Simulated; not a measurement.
SiTe2 as a single layer and stacked, in a PAW code: the sheet was relaxed with r2SCAN, the bulk with r2SCAN+rVV10. Computed values alone, no measurements; non-magnetic cells, some hypothetical.

1T monolayer:
```
CELL_PARAMETERS angstrom
3.80163 0.00000 0.00000
-1.90081 3.29231 0.00000
0.00000 0.00000 29.90475
ATOMIC_POSITIONS crystal
Si 0.00000 0.00000 0.30096
Te 0.33333 0.66667 0.35445
Te 0.66667 0.33333 0.24746
```
Periodic in the plane only; c spans the vacuum.

CdCl2 type:
```
CELL_PARAMETERS angstrom
1.88769 1.08986 6.87919
-1.88769 1.08986 6.87919
0.00000 -2.17972 6.87919
ATOMIC_POSITIONS crystal
Si 0.00000 0.00000 0.00000
Te 0.25520 0.25520 0.25520
Te 0.74480 0.74480 0.74480
```

Bulk gaps (eV; d direct, i indirect): CdCl2 type: PBE none (overlap 0.77), r2SCAN none (overlap 0.76).

Task: What happens to the gap in the single layer?

Result: PBE none (overlap 0.63), r2SCAN none (overlap 0.47) eV. With PBE that is +0.14 eV against CdCl2 type. With r2SCAN that is +0.29 eV against CdCl2 type.

Task: How does the in-plane lattice length compare?

Result: 3.802 Å in the sheet, 3.775 Å in CdCl2 type (the functionals differ).

No spin-orbit coupling is included; it can move band edges with weight on the heavy atoms by tenths of an eV.

Where bands overlap the cell is a metal at that level, and these k meshes limit energies, forces and stress.

Timing: 8 timed runs behind this (inputs of 3 atoms) needed 5 s to 2.3 min of wall time each (median 11 s), on 2 threads of AMD EPYC 7R13 (Zen 3) or Arm Neoverse N1, plus one NVIDIA H100 GPU for 2 of the runs. For example: PBE relaxation, 5 s on one NVIDIA H100 GPU, with 2 threads; r2SCAN+rVV10 relaxation, 2.3 min on 2 threads. The times give a sense of scale, and aren't a controlled comparison. The hosts were shared, and the program was a development build.
